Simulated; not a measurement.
The calculation used an electronic-structure code, DFT PBE, scalar-relativistic, plane waves, PAW. Settings: cutoff 420 eV, Γ-centred meshes spaced at most about 0.3 Å⁻¹, and about 0.25 Å⁻¹ or finer for metals (2π included), Gaussian smearing. No spin polarisation.

These are static total energies at zero pressure.

Question: Which of these relaxed structures of Zr2Cl is the lowest in energy?
A.

```cif
data_structure
_symmetry_space_group_name_H-M 'P6_3/mmc'
_symmetry_Int_Tables_number 194
_cell_length_a 3.3056
_cell_length_b 3.3056
_cell_length_c 13.0005
_cell_angle_alpha 90.000
_cell_angle_beta 90.000
_cell_angle_gamma 120.000
_cell_volume 123.02
loop_
_atom_site_label
_atom_site_type_symbol
_atom_site_symmetry_multiplicity
_atom_site_Wyckoff_symbol
_atom_site_fract_x
_atom_site_fract_y
_atom_site_fract_z
_atom_site_occupancy
Zr1 Zr 4 f 0.33333 0.66667 0.40371 1
Cl1 Cl 2 b 0.00000 0.00000 0.25000 1
```

B.

```cif
data_structure
_symmetry_space_group_name_H-M 'P-3m1'
_symmetry_Int_Tables_number 164
_cell_length_a 3.3406
_cell_length_b 3.3406
_cell_length_c 15.2116
_cell_angle_alpha 90.000
_cell_angle_beta 90.000
_cell_angle_gamma 120.000
_cell_volume 147.01
loop_
_atom_site_label
_atom_site_type_symbol
_atom_site_symmetry_multiplicity
_atom_site_Wyckoff_symbol
_atom_site_fract_x
_atom_site_fract_y
_atom_site_fract_z
_atom_site_occupancy
Zr1 Zr 2 c 0.00000 0.00000 0.75236 1
Zr2 Zr 2 d 0.33333 0.66667 0.08431 1
Cl1 Cl 2 d 0.33333 0.66667 0.63540 1
```

Answer: B. The other, A, lies 258 meV/atom higher. Forms: B P-3m1; A P6_3/mmc. Counting Cl atoms around Zr (those within 1.25 times the shortest such distance or 1.15 times the sum of covalent radii, 1.27 where that leaves under three; a plus sign parts nearer from farther groups; the shortest distance is added where it exceeds 1.18 times the sum of covalent radii; a slash parts the counts of unlike sites): B has Zr 3/3+3 from 4.7 Å; A has Zr 3. Both come from invented guesses.

Cells relaxed within their symmetry can be saddle points. Some types were kept out of the candidates beforehand, so the set may lack a known form.
